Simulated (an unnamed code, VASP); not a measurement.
# Zr3Ti3Sn2O16 (random fluorite-type (Ti, Sn, Zr)O solid solution): VASP beside the unnamed code

Wanted: the spread between two codes on one cell, functional and k mesh. Of the first pair: The structure shown is the start of the unnamed-code relaxation below; VASP solves that cell, so the two are compared at the walk's first step.

Calculated with the unnamed code; plane waves, with VASP 6.6.1 beside it; revPBE.

### 1. Starting point

The cell holds 96 atoms: 12 Zr, 64 O, 12 Ti and 8 Sn. Its edges and angles: a = 10.119 Å, b = 11.317 Å, c = 9.459 Å, α = 89.8°, β = 90.3°, γ = 90.0°. As first built, before any earlier steps moved the atoms or strained the cell (in the runner's words): fluorite-type lattice (a = 4.983 A, the mean of the end members), 2 x 2 x 2 cells, metal sites filled at random with 12 Ti, 8 Sn, 12 Zr; every coordinate displaced by a Gaussian of 0.05 A.

### 2. The unnamed code: relaxation, revPBE

The unnamed code runs on its default PAW (the set named soft_2) files.

The two programs are compared at the cell with which this relaxation starts, whose forces are those of its first step.

input.yaml

```yaml
crystal:
  lattice:
    - [10.11922, 0.00414, -0.02832]
    - [0.00414, 11.31689, 0.01894]
    - [-0.02832, 0.01894, 9.45928]
  atoms:
    - { symbol: Zr, position: [0.00012, 0.97577, 0.9958] }
    - { symbol: O, position: [0.15652, 0.18088, 0.13245] }
    - { symbol: O, position: [0.33211, 0.43554, 0.38005] }
    - { symbol: Ti, position: [0.00064, 0.21651, 0.24323] }
    - { symbol: O, position: [0.08095, 0.31399, 0.37653] }
    - { symbol: O, position: [0.41946, 0.07396, 0.13288] }
    - { symbol: Zr, position: [0.2552, 0.03479, 0.24378] }
    - { symbol: O, position: [0.34557, 0.18165, 0.35116] }
    - { symbol: O, position: [0.16174, 0.43479, 0.1118] }
    - { symbol: Sn, position: [0.2503, 0.29067, 0.99956] }
    - { symbol: O, position: [0.42021, 0.31586, 0.1167] }
    - { symbol: O, position: [0.09136, 0.07599, 0.36032] }
    - { symbol: Zr, position: [0.01277, 0.97309, 0.50477] }
    - { symbol: O, position: [0.15539, 0.18008, 0.63527] }
    - { symbol: O, position: [0.34232, 0.43162, 0.89293] }
    - { symbol: Ti, position: [0.00499, 0.21544, 0.75058] }
    - { symbol: O, position: [0.0825, 0.31918, 0.87823] }
    - { symbol: O, position: [0.40422, 0.07434, 0.63577] }
    - { symbol: Ti, position: [0.2519, 0.03976, 0.74443] }
    - { symbol: O, position: [0.33611, 0.18475, 0.85397] }
    - { symbol: O, position: [0.16679, 0.42553, 0.60618] }
    - { symbol: Zr, position: [0.25456, 0.27863, 0.49597] }
    - { symbol: O, position: [0.42135, 0.31927, 0.6126] }
    - { symbol: O, position: [0.09136, 0.07272, 0.85163] }
    - { symbol: Ti, position: [0.00012, 0.46781, 0.00263] }
    - { symbol: O, position: [0.17012, 0.67734, 0.13784] }
    - { symbol: O, position: [0.33489, 0.92318, 0.38575] }
    - { symbol: Sn, position: [0.00621, 0.70881, 0.25187] }
    - { symbol: O, position: [0.09514, 0.81853, 0.39461] }
    - { symbol: O, position: [0.41101, 0.56159, 0.13352] }
[... 60 atom lines left out ...]
    - { symbol: Ti, position: [0.75755, 0.53604, 0.74795] }
    - { symbol: O, position: [0.83678, 0.67784, 0.85824] }
    - { symbol: O, position: [0.66353, 0.92795, 0.61456] }
    - { symbol: Sn, position: [0.7559, 0.78993, 0.50244] }
    - { symbol: O, position: [0.92228, 0.81309, 0.62366] }
    - { symbol: O, position: [0.58591, 0.56245, 0.86653] }
kpoints:
  mp_grid: { grid: [1, 1, 1] }
hamiltonian:
  xc: revpbe
scf:
  occupations: { method: gaussian, width: 0.05 }
output:
  forces: true
  eigenvalues: true
  stress: true
relax:
  f_tol: 0.05
  max_steps: 70
```

Command:

```bash
$ dft run input.yaml --threads 4 --pin off --max-ram 8192MiB --backend cpu --events-out ev --progress --plain --runs-dir out
```

Numbers of over 12 decimals in the logs are rounded to 6 here.

Log:

```text
Warning: output.stress: scf.convergence.dr2_threshold = 1e-7 eV (the SCF's general default) is looser than the 9.6e-9 eV advised for a printed stress (1e-10 eV for each atom of the cell: 96). What an SCF threshold leaves in a stress goes as its square root, and in the free energy as the threshold itself, and one threshold admits the most on a small cell: [figures from the program's tests cut] Every solve of this run  [...]
Engine: dft, aarch64-unknown-linux-gnu
Pseudopotentials: kind: paw
Pseudopotential: Zr, paw, valence charge 12, recommended cutoff 420 eV (normal), Zr.paw
Pseudopotential: O, paw, valence charge 6, recommended cutoff 420 eV (normal), O.paw
Pseudopotential: Ti, paw, valence charge 12, recommended cutoff 420 eV (normal), Ti.paw
Pseudopotential: Sn, paw, valence charge 14, recommended cutoff 420 eV (normal), Sn.paw
Functional definition: revPBE
  parameter kappa = 1.245
  parameter beta = 0.066725
  exchange = pbe_x(kappa = kappa, mu = beta*pi^2/3)
  correlation = pbe_c(beta = beta)
Crystal: 96 atoms, lattice volume = 1083.246 Å³
Basis set: ecut = 420 eV, 21143 PW (Γ), exchange–correlation on 144×160×128 points (8 copies of the dense FFT grid, shifted against one another)
Bands: 488, of which v1, the nominal top of the filled ones, is band 392 counted from 1 (391 counted from 0)
Symmetry: 1 space group operations
Space group: P1 (ITA 1), of the structure as read, at distance tolerance 1.0e-4 Å
k-points: 1
Non-local potential: Zr, projectors of the file, l = 0: 3, l = 1: 2, l = 2: 2, l = 3: 2
Non-local potential: O, projectors of the file, l = 0: 2, l = 1: 2, l = 2: 1
Non-local potential: Ti, projectors of the file, l = 0: 3, l = 1: 2, l = 2: 3, l = 3: 1
Non-local potential: Sn, projectors of the file, l = 0: 2, l = 1: 2, l = 2: 2, l = 3: 2
PAW form: soft (Blöchl's): semilocal exchange-correlation on the pseudo side does not see the compensation charge
PAW frozen core: Zr, regenerated for the run's functional, and the local potential with it (the file was generated under x = pbe(κ = 0.804, μ = 0.219515), c = pbe(β = 0.066725))
PAW frozen core: O, regenerated for the run's functional, and the local potential with it (the file was generated under x = pbe(κ = 0.804, μ = 0.219515), c = pbe(β = 0.066725))
PAW frozen core: Ti, regenerated for the run's functional, and the local potential with it (the file was generated under x = pbe(κ = 0.804, μ = 0.219515), c = pbe(β = 0.066725))
PAW frozen core: Sn, regenerated for the run's functional, and the local potential with it (the file was generated under x = pbe(κ = 0.804, μ = 0.219515), c = pbe(β = 0.066725))
PAW one-centre angular grid: Zr, 590 points (default); XC on 64 Gauss nodes
PAW one-centre angular grid: O, 110 points (default); XC on 64 Gauss nodes
PAW one-centre angular grid: Ti, 590 points (default); XC on 64 Gauss nodes
PAW one-centre angular grid: Sn, 590 points (default); XC on 64 Gauss nodes
Initial density: superposition of atomic densities (neutral atoms: chi_scale 0, normalization atom), corrected by the library's trained network
Initial wavefunctions: pseudopotential atomic-orbital guess
Functional: x = revpbe(κ = 1.245, μ = 0.219515), c = pbe(β = 0.066725)
SCF iter   1: F=—  HF=-165040.996989 eV  |F-HF|=—  |Δ(HF+E_count)|=         —  Δρ=4.68e-3  dr2=2.12e-1  ethr=1.77e-3  ⟨swp⟩=5.0  Hψ=1862  notcnv=0  defer=47
preconditioner: auto → Resta (q_TF=auto, 2.585 Å⁻¹)  ε∞=4.9  [insulator: Δε(μ)=3.000 eV  Ē_g=14.674 eV  σ=0.050 eV  W_gap=1.00  n_scr=308 (ndim 8)  ℏωp=29.1 eV  f_vac=0.020  D(μ)=0.00/eV (n_scr^D=0)  ε∞_Penn≈4.9]
SCF iter   2: F=—  HF=-165040.980668 eV  |F-HF|=—  |Δ(HF+E_count)|=   1.63e-2  Δρ=2.45e-3  dr2=3.77e-2  ethr=2.71e-5  ⟨swp⟩=3.0  Hψ=953  notcnv=0  defer=71
SCF iter   3: F=—  HF=-165040.986888 eV  |F-HF|=—  |Δ(HF+E_count)|=   6.22e-3  Δρ=1.14e-3  dr2=1.38e-2  ethr=4.81e-6  ⟨swp⟩=2.0  Hψ=773  notcnv=0  defer=71
[...]
--- Relaxed structure (8 steps of the walk, 7 accepted, 0 SCFs on fresh bases) ---
  F+E_penalty+E_count = -165041.58200759 eV   max|allowed force component| = 1.744e-2 eV/Å
  atoms:
    - { symbol: Zr, position: [0.0008779, 0.976825, 0.995799] }
    - { symbol: O, position: [0.154229, 0.172703, 0.124521] }
    - { symbol: O, position: [0.336356, 0.431984, 0.382373] }
    - { symbol: Ti, position: [0.00130459, 0.216090, 0.243092] }
    - { symbol: O, position: [0.084367, 0.316632, 0.372387] }
    - { symbol: O, position: [0.420346, 0.077192, 0.129850] }
    - { symbol: Zr, position: [0.256667, 0.028136, 0.241096] }
    - { symbol: O, position: [0.349178, 0.177013, 0.350030] }
    - { symbol: O, position: [0.161239, 0.432849, 0.113640] }
    - { symbol: Sn, position: [0.248533, 0.289221, 1.000512] }
    - { symbol: O, position: [0.419241, 0.320178, 0.117058] }
    - { symbol: O, position: [0.098167, 0.079549, 0.359995] }
    - { symbol: Zr, position: [0.016615, 0.981062, 0.511456] }
    - { symbol: O, position: [0.145122, 0.169718, 0.626521] }
    - { symbol: O, position: [0.343995, 0.427989, 0.891325] }
    - { symbol: Ti, position: [0.000159777, 0.218176, 0.749578] }
    - { symbol: O, position: [0.083105, 0.324465, 0.874768] }
    - { symbol: O, position: [0.400997, 0.081085, 0.629243] }
    - { symbol: Ti, position: [0.251845, 0.040767, 0.745883] }
    - { symbol: O, position: [0.331603, 0.181242, 0.853934] }
    - { symbol: O, position: [0.162673, 0.418520, 0.606113] }
    - { symbol: Zr, position: [0.252582, 0.271979, 0.494208] }
    - { symbol: O, position: [0.416537, 0.322496, 0.616126] }
    - { symbol: O, position: [0.090262, 0.073497, 0.847787] }
    - { symbol: Ti, position: [-0.000867876, 0.470268, 0.00362661] }
    - { symbol: O, position: [0.169810, 0.672993, 0.139440] }
    - { symbol: O, position: [0.346736, 0.914244, 0.376866] }
    - { symbol: Sn, position: [0.00691513, 0.712746, 0.254341] }
    - { symbol: O, position: [0.098548, 0.824891, 0.392579] }
    - { symbol: O, position: [0.410098, 0.565714, 0.134083] }
    - { symbol: Ti, position: [0.253556, 0.528567, 0.251364] }
    - { symbol: O, position: [0.322395, 0.674334, 0.371628] }
    - { symbol: O, position: [0.159817, 0.920091, 0.107725] }
    - { symbol: Zr, position: [0.239087, 0.774032, 0.986053] }
    - { symbol: O, position: [0.405646, 0.823067, 0.105888] }
    - { symbol: O, position: [0.094096, 0.564072, 0.356195] }
    - { symbol: Zr, position: [0.994403, 0.463022, 0.495127] }
[...]
- { symbol: Ti, position: [0.990315, 0.709756, 0.754585] }
[...]
- { symbol: Zr, position: [0.244963, 0.527118, 0.744941] }
[...]
- { symbol: Ti, position: [0.246214, 0.777696, 0.506249] }
[...]
- { symbol: Sn, position: [0.493137, 0.959964, 0.990373] }
[...]
- { symbol: Ti, position: [0.503636, 0.216906, 0.240719] }
[...]
- { symbol: Zr, position: [0.751203, 0.029109, 0.253846] }
[...]
- { symbol: Sn, position: [0.749963, 0.290979, 0.997967] }
[...]
- { symbol: Sn, position: [0.498339, 0.964701, 0.503050] }
[...]
- { symbol: Ti, position: [0.492979, 0.220634, 0.757163] }
[...]
- { symbol: Zr, position: [0.743284, 0.039914, 0.757657] }
[...]
- { symbol: Zr, position: [0.743803, 0.270837, 0.496330] }
[...]
- { symbol: Ti, position: [0.497924, 0.470773, 0.999294] }
[...]
- { symbol: Zr, position: [0.486896, 0.723007, 0.259768] }
[...]
- { symbol: Zr, position: [0.739331, 0.533278, 0.252963] }
[...]
- { symbol: Sn, position: [0.749035, 0.784340, 0.00175679] }
[...]
- { symbol: Ti, position: [0.501523, 0.457837, 0.500641] }
    - { symbol: O, position: [0.674395, 0.670773, 0.634629] }
    - { symbol: O, position: [0.833063, 0.926269, 0.890257] }
    - { symbol: Sn, position: [0.506066, 0.703607, 0.740520] }
    - { symbol: O, position: [0.585203, 0.822295, 0.876747] }
    - { symbol: O, position: [0.911272, 0.566040, 0.648044] }
    - { symbol: Ti, position: [0.753209, 0.529777, 0.746253] }
    - { symbol: O, position: [0.836678, 0.674927, 0.861013] }
    - { symbol: O, position: [0.663603, 0.925209, 0.618073] }
    - { symbol: Sn, position: [0.761125, 0.789609, 0.505228] }
    - { symbol: O, position: [0.926013, 0.819532, 0.627233] }
    - { symbol: O, position: [0.590664, 0.563777, 0.866153] }
```

Run time: 2.3 min. Hardware: 4 threads of Arm Neoverse V2, shared host; peak memory 1.8 GiB.

### 3. VASP: single point, revPBE, start cell, pair 1

The same cell, functional, mesh and smearing now go to VASP, with its own data sets.

Lines of VASP's logs that name or quote its potential files are left out.

INCAR

```
SYSTEM = Zr3Ti3Sn2O16
PREC = Accurate
ENCUT = 520
EDIFF = 1E-06
NELM = 120
ISMEAR = 0
SIGMA = 0.05
LREAL = Auto
ALGO = Normal
GGA = RE
NBANDS = 464
LASPH = .TRUE.
LORBIT = 11
LWAVE = .FALSE.
LCHARG = .FALSE.
ISIF = 2
GGA_COMPAT = .FALSE.
EFERMI = MIDGAP
NCORE = 2
```

POSCAR

```
Zr3Ti3Sn2O16
1.0
   10.1192200000      0.0041400000     -0.0283200000
    0.0041400000     11.3168900000      0.0189400000
   -0.0283200000      0.0189400000      9.4592800000
Zr O Ti Sn
12 64 12 8
Direct
    0.0001246438      0.9757662299      0.9957969864
    0.2552034416      0.0347910331      0.2437784292
    0.0127743436      0.9730930343      0.5047668942
    0.2545643212      0.2786324163      0.4959713597
    0.2421958338      0.7813123693      0.9910861006
    0.9975634869      0.4597607426      0.4967442691
    0.2448370739      0.5329406286      0.7474078250
    0.7492964698      0.0368225949      0.2524106122
    0.7467406104      0.0423665929      0.7523982027
    0.7467928335      0.2769376913      0.4981461563
    0.4906238799      0.7134525311      0.2536960189
    0.7412131707      0.5330509537      0.2509171070
    0.1565241392      0.1808839122      0.1324526626
    0.3321066014      0.4355372384      0.3800454351
    0.0809512515      0.3139938002      0.3765345245
    0.4194648475      0.0739555310      0.1328831081
    0.3455694109      0.1816504642      0.3511626747
    0.1617383676      0.4347937389      0.1117997815
    0.4202099909      0.3158597453      0.1167021130
    0.0913597683      0.0759923751      0.3603179114
    0.1553919475      0.1800781555      0.6352692826
    0.3423189746      0.4316177515      0.8929347300
    0.0825014153      0.3191799896      0.8782265850
    0.4042206101      0.0743388879      0.6357713853
    0.3361147881      0.1847534381      0.8539676953
    0.1667920506      0.4255257722      0.6061839900
    0.4213493869      0.3192708340      0.6126032452
    0.0913624865      0.0727224423      0.8516303590
    0.1701217590      0.6773402377      0.1378423119
    0.3348877114      0.9231783199      0.3857480720
[... 60 atom lines left out ...]
    0.4955559960      0.9605681623      0.9928283109
    0.7492169336      0.2921684424      0.9957823590
    0.4952029050      0.9598331157      0.5028548586
    0.7502813140      0.7880767219      0.0008586059
    0.5041130761      0.7034918017      0.7430642023
    0.7559039990      0.7899302983      0.5024426723
```

KPOINTS

```
Automatic mesh
0
Gamma
1 1 1
0 0 0
```

Potentials, in the order of the species: Zr_sv, O, Ti_sv and Sn_d (PBE family, release 64).

Command:

```bash
$ mpirun -np 8 vasp_gam
```

Log:

```text
[banner, memory and clock lines left out]
running    8 mpi-ranks, on    1 nodes
[...]
|                                                                             |
|               ----> ADVICE to this user running VASP <----                  |
|                                                                             |
|     You enforced a specific xc type in the INCAR file but a different       |
|     [... a line on the potential file left out ...]
|     I HOPE YOU KNOW WHAT YOU ARE DOING!                                     |
|                                                                             |

 LDA part: xc-table for (Slater+PW92), standard interpolation
 POSCAR, INCAR and KPOINTS ok, starting setup
[...]
entering main loop
       N       E                     dE             d eps       ncg     rms          rms(c)
DAV:   1     0.193080860083E+05    0.19308E+05   -0.37085E+05   928   0.239E+03
DAV:   2     0.375511149374E+04   -0.15553E+05   -0.15062E+05   944   0.765E+02
DAV:   3    -0.228835363929E+03   -0.39839E+04   -0.35970E+04  1024   0.334E+02
DAV:   4    -0.910557124532E+03   -0.68172E+03   -0.67052E+03  1144   0.134E+02
[...]
DAV:  18    -0.775847466988E+03   -0.12234E-04   -0.33645E-05  1192   0.118E-02    0.116E-02
DAV:  19    -0.775847469121E+03   -0.21323E-05   -0.88893E-06  1048   0.768E-03    0.837E-03
DAV:  20    -0.775847469192E+03   -0.71115E-07   -0.37697E-06   800   0.494E-03
   1 F= -.77584747E+03 E0= -.77584747E+03  d E =0.000000E+00
```

Parts of OUTCAR (step 3):

```text
  FREE ENERGIE OF THE ION-ELECTRON SYSTEM (eV)
  ---------------------------------------------------
  free  energy   TOTEN  =      -775.8474691918 eV

  energy  without entropy=     -775.8474691918  energy(sigma->0) =     -775.84746919
```

This run has no spin polarisation, so a moment on Ti, if there is one, isn't seen.

### 4. Side by side

Known differences besides the potentials themselves: the cutoff is 420 eV in the unnamed code and 520 eV in VASP (PREC = Accurate, projectors in real space); the unnamed code makes its cores anew for this functional, VASP keeps those of its PBE data sets. Total energies have different zeros and are not compared.

Forces on 9 of the 96 atoms, those with the largest forces and the largest differences (eV/Å; atoms numbered as in POSCAR):

| atom | unnamed code x, y, z | VASP x, y, z |
| --- | --- | --- |
| O14 | 0.342, -0.282, 0.295 | 0.371, -0.323, 0.341 |
| O20 | -0.056, 0.421, -0.062 | -0.053, 0.448, -0.070 |
| O39 | -0.047, 0.456, 0.064 | -0.041, 0.499, 0.089 |
| O42 | 0.188, -0.524, 0.013 | 0.190, -0.564, -0.002 |
| O52 | -0.264, 0.279, 0.259 | -0.267, 0.303, 0.258 |
| O64 | -0.130, 0.395, 0.144 | -0.162, 0.431, 0.180 |
| Ti81 | -0.012, 0.219, -0.254 | -0.009, 0.264, -0.294 |
| Ti82 | 0.262, -0.463, -0.136 | 0.285, -0.514, -0.146 |
| Ti88 | -0.311, -0.082, 0.133 | -0.360, -0.086, 0.170 |

The forces differ by 18 meV/Å r.m.s., which is 9.7 % of the r.m.s. force of 0.182 eV/Å (both taken over all components).

### 5. The unnamed code: relaxation, revPBE

This run makes the geometry at which the two programs are then compared.

The structure compared here is the end of the unnamed-code relaxation.

This is the run of step 2 again, met here at its other cell.

### 6. VASP: single point, revPBE, relaxed atoms in a fixed cell, pair 2

The same cell, functional, mesh and smearing now go to VASP, with its own data sets.

Changes to INCAR since step 3:

```diff
@@ -2,3 +2,3 @@
 PREC = Accurate
-ENCUT = 520
+ENCUT = 600
 EDIFF = 1E-06
```

POSCAR

```
Zr3Ti3Sn2O16
1.0
   10.1192200000      0.0041400000     -0.0283200000
    0.0041400000     11.3168900000      0.0189400000
   -0.0283200000      0.0189400000      9.4592800000
Zr O Ti Sn
12 64 12 8
Direct
    0.0008800000      0.9768300000      0.9958000000
    0.2566700000      0.0281400000      0.2411000000
    0.0166200000      0.9810600000      0.5114600000
    0.2525800000      0.2719800000      0.4942100000
    0.2390900000      0.7740300000      0.9860500000
    0.9944000000      0.4630200000      0.4951300000
    0.2449600000      0.5271200000      0.7449400000
    0.7512000000      0.0291100000      0.2538500000
    0.7432800000      0.0399100000      0.7576600000
    0.7438000000      0.2708400000      0.4963300000
    0.4869000000      0.7230100000      0.2597700000
    0.7393300000      0.5332800000      0.2529600000
    0.1542300000      0.1727000000      0.1245200000
    0.3363600000      0.4319800000      0.3823700000
    0.0843700000      0.3166300000      0.3723900000
    0.4203500000      0.0771900000      0.1298500000
    0.3491800000      0.1770100000      0.3500300000
    0.1612400000      0.4328500000      0.1136400000
    0.4192400000      0.3201800000      0.1170600000
    0.0981700000      0.0795500000      0.3600000000
    0.1451200000      0.1697200000      0.6265200000
    0.3440000000      0.4279900000      0.8913300000
    0.0831000000      0.3244600000      0.8747700000
    0.4010000000      0.0810800000      0.6292400000
    0.3316000000      0.1812400000      0.8539300000
    0.1626700000      0.4185200000      0.6061100000
    0.4165400000      0.3225000000      0.6161300000
    0.0902600000      0.0735000000      0.8477900000
    0.1698100000      0.6729900000      0.1394400000
    0.3467400000      0.9142400000      0.3768700000
[... 60 atom lines left out ...]
    0.4931400000      0.9599600000      0.9903700000
    0.7499600000      0.2909800000      0.9979700000
    0.4983400000      0.9647000000      0.5030500000
    0.7490400000      0.7843400000      0.0017600000
    0.5060700000      0.7036100000      0.7405200000
    0.7611200000      0.7896100000      0.5052300000
```

KPOINTS is that of step 3.

Command:

```bash
$ mpirun -np 8 vasp_gam
```

Log:

```text
[banner, memory and clock lines left out]
running    8 mpi-ranks, on    1 nodes
[...]
[... a notice as in an earlier step ...]

 LDA part: xc-table for (Slater+PW92), standard interpolation
 POSCAR, INCAR and KPOINTS ok, starting setup
[...]
entering main loop
       N       E                     dE             d eps       ncg     rms          rms(c)
DAV:   1     0.207941597880E+05    0.20794E+05   -0.40168E+05   928   0.262E+03
DAV:   2     0.424224773540E+04   -0.16552E+05   -0.16005E+05   928   0.833E+02
DAV:   3    -0.543633811450E+02   -0.42966E+04   -0.38610E+04  1000   0.360E+02
DAV:   4    -0.906245836342E+03   -0.85188E+03   -0.83683E+03  1160   0.148E+02
[...]
DAV:  18    -0.776716375972E+03   -0.10345E-04   -0.32063E-05  1216   0.114E-02    0.107E-02
DAV:  19    -0.776716378378E+03   -0.24057E-05   -0.91737E-06  1032   0.744E-03    0.783E-03
DAV:  20    -0.776716378539E+03   -0.16122E-06   -0.23585E-06   664   0.433E-03
   1 F= -.77671638E+03 E0= -.77671638E+03  d E =0.000000E+00
```

From OUTCAR (step 6):

```text
  FREE ENERGIE OF THE ION-ELECTRON SYSTEM (eV)
  ---------------------------------------------------
  free  energy   TOTEN  =      -776.7163785394 eV

  energy  without entropy=     -776.7163785394  energy(sigma->0) =     -776.71637854
```

The run ends at a pressure of 11.15 GPa, with forces up to 0.064 eV/Å.

[end of part 1 of 2]

[Lines on the potential files, build, host, timing and source positions are cut from VASP's logs without a mark.]

[Logs are printed without paths, hosts, clocks, repeated set-up lines and the standing remarks that a program may print on its own settings, such as how far it seeks lower states.]

[Hosts, paths, dates, database ids (printed as entryN), source tags and the programs' standing remarks are cut or masked in the printed files.]

[VASP runs that did not converge can be left out without a line of their own.]
